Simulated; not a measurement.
**Relaxing K₂PdF₆**

Level of theory: DFT PBEsol, scalar-relativistic, plane waves, PAW. Cutoff 420 eV, Γ-centred k mesh, Gaussian smearing, collinear spin, first started from parallel moments.

K₂PdF₆ was placed on the sites of a reported Sc6FeSb2 cell (P-62m, No. 189), with Pd in place of Fe, K in place of Sb, F in place of Sc, at a guessed volume.

```yaml
crystal:
  lattice:
    - [6.72816, 0.00000, 0.00000]
    - [-3.36408, 5.82676, 0.00000]
    - [0.00000, 0.00000, 3.49134]
  atoms:
    - { symbol: K, position: [0.33333, 0.66667, 0.00000] }
    - { symbol: K, position: [0.66667, 0.33333, 0.00000] }
    - { symbol: Pd, position: [0.00000, 0.00000, 0.50000] }
    - { symbol: F, position: [0.23400, 0.00000, 0.00000] }
    - { symbol: F, position: [0.76600, 0.76600, 0.00000] }
    - { symbol: F, position: [0.00000, 0.23400, 0.00000] }
    - { symbol: F, position: [0.60500, 0.00000, 0.50000] }
    - { symbol: F, position: [0.39500, 0.39500, 0.50000] }
    - { symbol: F, position: [0.00000, 0.60500, 0.50000] }
```

Cell and atoms relax at zero pressure; the relaxation can't lower the symmetry of the start. After a coarse first stage the cell is made exact in the group found at 0.06 Å.

Energies over the elements count from the elements' standard structures at the same level (F₂ as a molecule), with no empirical corrections.

Describe the relaxed structure.

It keeps P-62m (No. 189). Conventional cell: a = 6.461 Å, c = 3.459 Å. Around K lie 9 F at 2.60–2.75 Å; around Pd lie 9 F at 2.19–2.23 Å; F on Wyckoff site f (3 atoms of the primitive cell) has 2 Pd at 2.23 Å, 6 F at 2.45–2.58 Å and 2 K at 2.60 Å; F on Wyckoff site g (3 atoms of the primitive cell) has 1 Pd at 2.19 Å, 4 F at 2.58 Å and 4 K at 2.75 Å.

Space group P-62m (No. 189). a = 6.461 Å, b = 6.461 Å, c = 3.459 Å, α = 90.00°, β = 90.00°, γ = 120.00°
```csv
atom,site,symmetry,x,y,z
K,2c,-6..,0.3333,0.6667,0.0000
Pd,1b,-62m,0.0000,0.0000,0.5000
F,3f,m2m,0.2188,0.0000,0.0000
F,3g,m2m,0.6615,0.0000,0.5000
```

What are its volume, energy, gap and moment?

The volume per atom is 13.90 Å³ and the density is 3.96 g/cm³. The energy over the elements is -1.61 eV/atom. The gap on the 6×6×12 mesh is 0 eV (a metal) and the net moment per atom is 0.44 μB. The largest site moment is 1.90 μB.

The final run used a 6×6×12 mesh on its 9-atom cell and 0.10 eV smearing. The k mesh leaves about 4 meV/atom of noise in metals. Symmetry constrained the relaxation, so the result can be a saddle point.

Cost: 3 runs of about 7.1 core-minutes in all, on Arm Neoverse V2 (shared hosts).